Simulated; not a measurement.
# SnH8N2Cl6 — ³⁵Cl NMR of the central transition

Cell: a structure deposited in the COD, its atoms then relaxed with PBE in this cell.

Space group Fm-3m (No. 225); a = 10.0640 Å.

| site | Wyckoff | site symmetry | x | y | z |
| --- | --- | --- | --- | --- | --- |
| Sn | 4a | m-3m | 0.0000 | 0.0000 | 0.0000 |
| H | 32f | .3m | 0.3092 | 0.3092 | 0.3092 |
| N | 8c | -43m | 0.2500 | 0.2500 | 0.2500 |
| Cl | 24e | 4m.m | 0.5000 | 0.2449 | 0.5000 |

One atom of each set is listed; the run and its k-mesh use a cell of 17 atoms with edges of 7.12, 7.12, 7.12 Å.

The numbers come from a DFT calculation (PBE, plane waves and PAW, scalar-relativistic, 420 eV cutoff, Γ-centred 4×4×4 k-points, fixed occupations).

³⁵Cl has I = 3/2 and Q = -81.12 mb (Pyykkö 2018); at 28.2 T its Larmor frequency is ν₀ = 117.8 MHz. Only the quadrupole interaction is simulated: positions count from each site's isotropic chemical shift, and shift anisotropy, dipolar and J coupling are left out.

Question: Simulate the second-order pattern (static powder, Gaussian broadening 60 kHz) of site Cl (1 Sn at 2.46 Å).

Answer: The calculation gives C_Q = -33.4 MHz and η = 0.00, so ν_Q = 16.7 MHz and the centre of gravity lies at -2005 ppm (-236 kHz).

```
offset (kHz)  height
      -867.8       1
      -832.1      13
      -796.5      69
      -760.8     100
      -725.1      74
      -689.5      56
      -653.8      47
      -618.1      42
      -582.4      39
      -546.8      36
      -511.1      34
      -475.4      33
      -439.8      32
      -404.1      30
      -368.4      30
      -332.7      29
      -297.1      29
      -261.4      28
      -225.7      27
      -190.1      28
      -154.4      27
      -118.7      27
       -83.0      27
       -47.4      27
       -11.7      25
        24.0      22
        59.7      22
        95.3      22
       131.0      23
       166.7      24
       202.3      26
       238.0      27
       273.7      30
       309.4      34
       345.0      39
       380.7      52
       416.4      71
       452.0      49
       487.7       9
       523.4       0
```

An axis of threefold or higher order runs through Cl, so V_zz lies along it and η is zero.

Without spin–orbit coupling (the program notes it for Sn) the gradients can shift by some per cent, and by up to a factor of two, as the program warns.

Cost: the run behind this (17 atoms in its input) took 1.8 min (wall time) on one thread of Arm Neoverse V1. Command: `dft run input.yaml --threads 1 --pin off --max-ram 3072MiB --backend cpu --events-out ev --progress --plain --runs-dir out`. The host was shared, and the program was a development build.
